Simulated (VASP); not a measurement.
# TiO (P-6m2) in VASP: settings compared

The runs below take TiO through single point, with PBEsol, LDA.

All numbers are computed with VASP 6.6.1; they aren't measurements. Logs are shortened: lines on timing, memory, paths and dates and some standing lists are left out, and cuts for length are marked.

**1. The structure**

The structure is hexagonal, space group P-6m2 (No. 187). Conventional cell: a = 3.009 Å, b = 3.009 Å, c = 2.937 Å, α = 90.00°, β = 90.00°, γ = 120.00°. Ti (site symmetry -6m2) is surrounded by 6 O at 2.27 Å. Around O (site symmetry -6m2) lie 6 Ti at 2.27 Å.

The cell comes from a database or a generator and needn't be the stable form of this composition.

**2. Single point, PBEsol, collinear spin, ferromagnetic start**

Contents of INCAR:

```
PREC     = Accurate       # precision mode
ENCUT    = 520            # plane-wave cutoff, eV
EDIFF    = 1E-6           # SCF threshold, eV
ISMEAR   = 0              # smearing method
SIGMA    = 0.05           # smearing width, eV
LREAL    = F              # projectors in reciprocal space
LASPH    = T              # aspherical terms in the spheres
NELM     = 80             # most SCF steps
ALGO     = Normal         # electronic algorithm
ISIF     = 2              # what is computed and relaxed
LWAVE    = F              # write WAVECAR
LCHARG   = T              # write CHGCAR
ISPIN    = 2              # spin polarisation
MAGMOM   = 1 0            # initial moments
LORBIT   = 11             # projections on sites
NUPDOWN  = 2              # fixed moment
LMAXMIX  = 4              # l up to which the mixer works
GGA      = PS             # functional
LELF     = T              # ELF
LVHAR    = T
```

Contents of KPOINTS:

```
regular mesh
0
Gamma
  7 7 6
```

Contents of POSCAR:

```
TiO
1.0
    3.0094341500      0.0000000000      0.0000000000
   -1.5047170800      2.6062464300      0.0000000000
    0.0000000000      0.0000000000      2.9370586300
Ti O
1 1
Direct
    0.0000000000      0.0000000000      0.0000000000
    0.6666666667      0.3333333333      0.5000000000
```

Potentials or basis: VASP PAW PBE potentials, release 64 (Ti_sv, O).

On the command line:

```console
> cat potpaw_PBE.64/Ti_sv/POTCAR potpaw_PBE.64/O/POTCAR > POTCAR
> mpirun -np 1 vasp_std > vasp.out
```

OUTCAR:

```text
PREC = Accurate
   ENCUT = 520
   EDIFF = 1E-6
   ISMEAR = 0
   LREAL = F
   LASPH = T
   NELM = 80
   ISIF = 2
   ISPIN = 2
   LORBIT = 11
   NUPDOWN = 2
   GGA = PS

 ion  position               nearest neighbor table
   1  0.000  0.000  0.000-   2 2.27   2 2.27   2 2.27   2 2.27   2 2.27   2 2.27
   2  0.667  0.333  0.500-   1 2.27   1 2.27   1 2.27   1 2.27   1 2.27   1 2.27

  LATTYP: Found a hexagonal cell.
 ALAT       =     3.0094341500
 C/A-ratio  =     0.9759504557

  Lattice vectors:

 A1 = (   3.0094341500,   0.0000000000,   0.0000000000)
 A2 = (  -1.5047170800,   2.6062464300,   0.0000000000)
 A3 = (   0.0000000000,   0.0000000000,   2.9370586300)

Analysis of symmetry for initial positions (statically):
=====================================================================
 Subroutine PRICEL returns:
 Original cell was already a primitive cell.

 Routine SETGRP: Setting up the symmetry group for a
 hexagonal supercell.

 Subroutine GETGRP returns: Found 12 space group operations
 (whereof 12 operations were pure point group operations)
 out of a pool of 24 trial point group operations.

The static configuration has the point symmetry D_3h.

Analysis of symmetry for dynamics (positions and initial velocities):
=====================================================================
 Subroutine PRICEL returns:
 Original cell was already a primitive cell.

 Routine SETGRP: Setting up the symmetry group for a
 hexagonal supercell.

 Subroutine GETGRP returns: Found 12 space group operations
 (whereof 12 operations were pure point group operations)
 out of a pool of 24 trial point group operations.

The dynamic configuration has the point symmetry D_3h.

Analysis of structural, dynamic, and magnetic symmetry:
=====================================================================
 Subroutine PRICEL returns:
 Original cell was already a primitive cell.

 Routine SETGRP: Setting up the symmetry group for a
 hexagonal supercell.

 Subroutine GETGRP returns: Found 12 space group operations
 (whereof 12 operations were pure point group operations)
 out of a pool of 24 trial point group operations.

The overall configuration has the point symmetry D_3h.

 Subroutine INISYM returns: Found 12 space group operations
 (whereof 12 operations are pure point group operations),
 and found     1 'primitive' translations

----------------------------------------------------------------------------------------

                                     Primitive cell
[... 134 lines left out ...]
  ext. energy  EPLUGINS =         0.00000000
  ---------------------------------------------------
  free energy    TOTEN  =       -17.23122715 eV

  energy without entropy =      -17.22735243  energy(sigma->0) =      -17.22928979

 E-fermi :   4.8525     XC(G=0): -11.9669

 val. band max:        9.8802224006   @ k =   0.2857   0.0000   0.1667
 cond. band min:       7.9500811975   @ k =   0.0000   0.0000   0.0000
 fundamental gap:     -1.9301412031
 Fermi energy:         9.8830811130

 spin component 1

 k-point     1 :       0.0000    0.0000    0.0000
  band No.  band energies     occupation
      1     -48.7908      1.00000
      2     -25.0615      1.00000
      3     -24.9570      1.00000
      4     -24.9570      1.00000
      5     -11.4623      1.00000
      6       4.0679      1.00000
      7       4.0679      1.00000
      8       4.4623      1.00000
      9       5.9959      1.00000
     10       8.9470      1.00000
     11      10.0489      0.00000
     12      10.0489      0.00000
     13      10.5670      0.00000
     14      10.5670      0.00000
[... 379 lines left out ...]
      3     -25.2573      1.00000
      4     -25.1535      1.00000
      5     -10.4581      1.00000
      6       1.9167      1.00000
      7       2.3744      1.00000
      8       3.2381      1.00000
      9       7.9114      1.00000
     10      10.1367      0.00000
     11      10.3283      0.00000
     12      11.1297      0.00000
     13      11.4552      0.00000
     14      15.9205      0.00000

 [... further k-points ...]

 spin component 2

 k-point     1 :       0.0000    0.0000    0.0000
  band No.  band energies     occupation
      1     -47.3147      1.00000
      2     -23.7329      1.00000
      3     -23.4006      1.00000
      4     -23.4006      1.00000
      5     -11.3454      1.00000
      6       4.3716      1.00000
      7       4.3716      1.00000
      8       4.5545      1.00000
      9       7.9501      0.00000
     10      10.2682      0.00000
     11      11.5490      0.00000
     12      11.5490      0.00000
     13      11.7284      0.00000
     14      11.7284      0.00000
[... 379 lines left out ...]
      3     -23.7036      1.00000
      4     -23.5888      1.00000
      5     -10.4124      1.00000
      6       2.2555      1.00000
      7       2.7171      1.00000
      8       3.4629      1.00000
      9       9.9612      0.00000
     10      11.3679      0.00000
     11      11.9477      0.00000
     12      12.2963      0.00000
     13      12.7675      0.00000
     14      17.5242      0.00000

 [... further k-points ...]
[... 5 lines left out ...]
  --------------------------------------------------------------------------------------
  -------------------------------------------------------------------------------------
  Total       -1.9322512     -1.9322512     -2.6925913      0.0000000     -0.0000000      0.0000000
  in kB     -134.3882274   -134.3882279   -187.2699456      0.0000003     -0.0000000      0.0000000
  external PRESSURE =    -152.0154670 kB  Pullay stress =       0.0000000 kB

 VOLUME and BASIS-vectors are now :
 -----------------------------------------------------------------------------
  energy-cutoff  :      520.00
  volume of cell :       23.04
      direct lattice vectors                 reciprocal lattice vectors
     3.009434150  0.000000000  0.000000000     0.332288381  0.191846786  0.000000000
    -1.504717080  2.606246430  0.000000000     0.000000000  0.383693571  0.000000000
     0.000000000  0.000000000  2.937058630     0.000000000  0.000000000  0.340476690

 POSITION                                       TOTAL-FORCE (eV/Angst)
 -----------------------------------------------------------------------------------
      0.00000      0.00000      0.00000         0.000000     -0.000000      0.000000
      1.50472      0.86875      1.46853        -0.000000      0.000000      0.000000
 -----------------------------------------------------------------------------------
    total drift:                               -0.000000      0.000000      0.000000

  FREE ENERGIE OF THE ION-ELECTRON SYSTEM (eV)
  ---------------------------------------------------
  free  energy   TOTEN  =       -17.2312271540 eV

  energy  without entropy=      -17.2273524334  energy(sigma->0) =      -17.22928979

 total charge

# of ion       s       p       d       tot
------------------------------------------
    1        2.132   6.095   1.983  10.210
    2        1.551   3.401   0.000   4.952
--------------------------------------------------
tot          3.683   9.496   1.983  15.162

 magnetization (x)

# of ion       s       p       d       tot
------------------------------------------
    1        0.028   0.038   1.504   1.571
    2        0.009  -0.018   0.000  -0.009
--------------------------------------------------
tot          0.037   0.020   1.504   1.562
```

Wall time 9 s (1 thread of Intel Xeon 6975P-C (Granite Rapids), shared host); peak memory 0.15 GiB.

Results:

```yaml
Free_energy: -17.2312 eV
Pressure: -15.2 GPa
Net_moment: 2.00 μB per cell
Site_moments: Ti +1.57; O -0.01 μB
Valence_electrons_inside_the_program's_atomic_spheres: Ti 10.21; O 4.95
```

Caveat: the PAW data sets were made with another functional, which shifts forces and pressure a little; the total moment is fixed, so each spin has its own Fermi level.

**3. Single point, PBEsol**

Contents of INCAR:

```
SYSTEM = TiO
PREC = Accurate
ENCUT = 520
EDIFF = 1E-6
ISMEAR = 0
SIGMA = 0.05
LREAL = .False.
LASPH = .True.
NELM = 80
ALGO = Normal
ISIF = 2
LWAVE = .False.
LCHARG = .False.
GGA = PS
```

Contents of KPOINTS:

```
Automatic mesh
0
Gamma
  7 7 6
  0 0 0
```

POSCAR is that of step 2.

Potentials or basis: VASP PAW PBE potentials, release 64 (Ti_sv, O).

On the command line:

```console
> cat potpaw_PBE.64/Ti_sv/POTCAR potpaw_PBE.64/O/POTCAR > POTCAR
> mpirun -np 1 vasp_std > vasp.out
```

Wall time 4.1 s (1 thread of Intel Xeon 6975P-C (Granite Rapids), shared host); peak memory 0.13 GiB.

The run converged. Its results:

| Quantity | Value |
| --- | --- |
| Free energy | -18.2620 eV |
| Pressure | -32.7 GPa |
| Band gap on the k mesh | none (metal or under the smearing width) |

Stress tensor (GPa, compression positive):
```
-33.97   0.00   0.00
  0.00 -33.97   0.00
  0.00   0.00 -30.21
```

Levels at points of the mesh, in eV from the Fermi level:
```csv
k point,band 7,band 8,band 9,band 10,band 11,band 12
"(0.00, 0.00, 0.00)",-5.12,-4.82,-2.48,0.29,1.26,1.26
"(0.00, 0.00, 0.50)",-4.80,-4.80,-0.04,-0.04,0.69,1.36
```

Caveat: the pressure on the cell as given is tens of GPa; the PAW data sets were made with another functional, which shifts forces and pressure a little; semilocal functionals often make such compounds metallic where correlation or magnetic order opens a gap, which also shifts bond lengths.

**4. Single point, LDA, collinear spin, ferromagnetic start**

Contents of INCAR:

```
PREC = Accurate
ENCUT = 520
EDIFF = 1E-6
ISMEAR = 0
SIGMA = 0.05
LREAL = False
LASPH = True
NELM = 100
ALGO = Fast
ISIF = 2
LWAVE = False
LCHARG = False
ISPIN = 2
MAGMOM = 1 0
LORBIT = 11
LMAXMIX = 4
```

Contents of KPOINTS:

```
Automatic mesh
0
Gamma
  7 7 6
```

POSCAR is that of step 3.

Potentials or basis: VASP PAW LDA potentials, release 64 (Ti_sv, O).

On the command line:

```console
> cat potpaw_LDA.64/Ti_sv/POTCAR potpaw_LDA.64/O/POTCAR > POTCAR
> mpirun -np 1 vasp_std > vasp.out
```

It took 39 s on 1 thread of Intel Xeon Platinum 8375C at 2.90GHz (Ice Lake), shared host; peak memory 0.14 GiB.

The run converged. Its results:

| Item | Value |
| --- | --- |
| Free energy | -19.0355 eV |
| Pressure | -38.1 GPa |
| Band gap on the k mesh | none (metal or under the smearing width) |
| Net moment | 0.00 μB per cell |
| Valence electrons inside the program's atomic spheres | Ti 10.16; O 4.92 |

Stress tensor (GPa, compression positive):
```
-38.80   0.00   0.00
  0.00 -38.80   0.00
  0.00   0.00 -36.73
```

Levels at points of the mesh, in eV from the Fermi level:
Spin up:
```csv
k point,band 6,band 7,band 8,band 9,band 10,band 11,band 12,band 13
"(0.00, 0.00, 0.00)",-5.11,-5.11,-4.81,-2.45,0.39,1.26,1.26,1.51
"(0.00, 0.00, 0.50)",-8.32,-4.80,-4.80,-0.04,-0.04,0.71,1.31,1.31
```
Spin down:
```csv
k point,band 6,band 7,band 8,band 9,band 10,band 11,band 12,band 13
"(0.00, 0.00, 0.00)",-5.11,-5.11,-4.81,-2.45,0.39,1.26,1.26,1.51
"(0.00, 0.00, 0.50)",-8.32,-4.80,-4.80,-0.04,-0.04,0.71,1.31,1.31
```

Caveat: the pressure on the cell as given is tens of GPa; semilocal functionals often make such compounds metallic where correlation or magnetic order opens a gap, which also shifts bond lengths.

**5. Summary**

```csv
level,potentials or basis,spin,fixed moment (μB),further INCAR settings,gap on the mesh (eV),pressure (GPa),moment (μB)
PBEsol,"VASP PAW PBE potentials, release 64 (Ti_sv, O)","collinear, ferromagnetic start",2,ALGO = Normal; EDIFF = 1e-06,-,-15.2,2.00
PBEsol,"VASP PAW PBE potentials, release 64 (Ti_sv, O)",off,-,ALGO = Normal; EDIFF = 1e-06,none,-32.7,-
LDA,"VASP PAW LDA potentials, release 64 (Ti_sv, O)","collinear, ferromagnetic start",-,ALGO = Fast; EDIFF = 1e-06,none,-38.1,0.00
```

Alike in all rows: task single point; cell as given; k mesh 7 × 7 × 6; cutoff (eV) 520; smearing gaussian 0.05 eV.

Caveats: the PAW data sets were made with another functional, which shifts forces and pressure a little (some runs); the pressure on the cell as given is tens of GPa (some runs); semilocal functionals often make such compounds metallic where correlation or magnetic order opens a gap, which also shifts bond lengths (some runs); the total moment is fixed, so each spin has its own Fermi level (some runs).

Absolute energies hang on the potentials; compare differences alone.
